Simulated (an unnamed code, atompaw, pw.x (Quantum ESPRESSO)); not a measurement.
# What a changed setting does to a pw.x run (fcc Pt)

Potential: PAW, atompaw 4.2.0.5, PBEsol; core [Kr] 4d10, reference 4f14 5s2 5p6 5d9 6s0 6p1; waves: 5s (bound); 6s (bound, empty); 5p (bound); 6p (bound); 5d (bound); 5d channel at 2.55 Ry; 4f (bound); 4f channel at -2.25 Ry; local part: troulliermartins scheme with l = 4 at 0 Ry, radius 1.80 bohr; core correction: smooth core density matched at 1.80 bohr; augmentation: besselshape compensation charge, radius 2.10 bohr; PAW radius 2.20 bohr; waves and projectors: bloechl.

The reference run (k-mesh 14³, cutoffs 120/900 Ry, Fermi–Dirac 0.01 Ry, mixing_beta 0.4, conv_thr 1e-9, no spin) gives -0.29 GPa at 15.052 Å³/atom, where all-electron LAPW gives 0.22 GPa. This run, with its own iteration cap, changes conv_thr to 1.0, a wrong or extreme entry chosen on purpose.

```
&control
  calculation='scf', prefix='x', pseudo_dir='./', outdir='./tmp', tstress=.true., disk_io='none'
/
&system
  ibrav=0, nat=1, ntyp=1, ecutwfc=120, ecutrho=900, nbnd=26,
  occupations='smearing', smearing='fd', degauss=0.01
/
&electrons
  conv_thr=1, mixing_beta=0.4, electron_maxstep=70
/
ATOMIC_SPECIES
Pt 1.0 Pt.UPF
CELL_PARAMETERS angstrom
  0.00000000 1.95969314 1.95969314
  1.95969314 0.00000000 1.95969314
  1.95969314 1.95969314 0.00000000
ATOMIC_POSITIONS crystal
Pt 0.0000 0.0000 0.0000
K_POINTS automatic
14 14 14 0 0 0
```

```bash
pw.x < Pt.scf.in > Pt.scf.out
```

Problem. How does the run end?

Solution. It converges in 1 iterations; the free energy moves by +1.38 eV/atom and the pressure by +189.73 GPa. The result is not a property of the crystal.

```
Message from routine setup:
     using ibrav=0 with symmetry is DISCOURAGED, use correct ibrav instead
     lattice parameter (alat)  =       5.2372  a.u.
     unit-cell volume          =     101.5759 (a.u.)^3
     number of electrons       =        32.00
     number of Kohn-Sham states=           26
     kinetic-energy cutoff     =     120.0000  Ry
     charge density cutoff     =     900.0000  Ry
     scf convergence threshold =      1.0E+00
     Exchange-correlation= SLA PW PSX PSC
     number of k points=   104  Fermi-Dirac smearing, width (Ry)=  0.0100
     iteration #  1     ecut=   120.00 Ry     beta= 0.40
     the Fermi energy is    31.5608 ev
!    total energy              =   -1664.61540105 Ry
     estimated scf accuracy    <       0.21889597 Ry
     smearing contrib. (-TS)   =      -0.00618316 Ry
     The total energy is F=E-TS. E is the sum of the following terms:
     one-electron contribution =    -743.75377769 Ry
     hartree contribution      =     236.86598317 Ry
     xc contribution           =     -58.58616682 Ry
     ewald contribution        =    -633.88328066 Ry
     one-center paw contrib.   =    -465.25197590 Ry
     convergence has been achieved in   1 iterations
          total   stress  (Ry/bohr**3)                   (kbar)     P=     1894.43
     Message from routine punch:
     Nothing written, as per user request (disk_io='none')
```

The run took about 27 s on one core of a shared host (Intel(R) Xeon(R) 6975P-C, 192 threads, 756 GiB, load 73).

The version of Quantum ESPRESSO was 7.5.
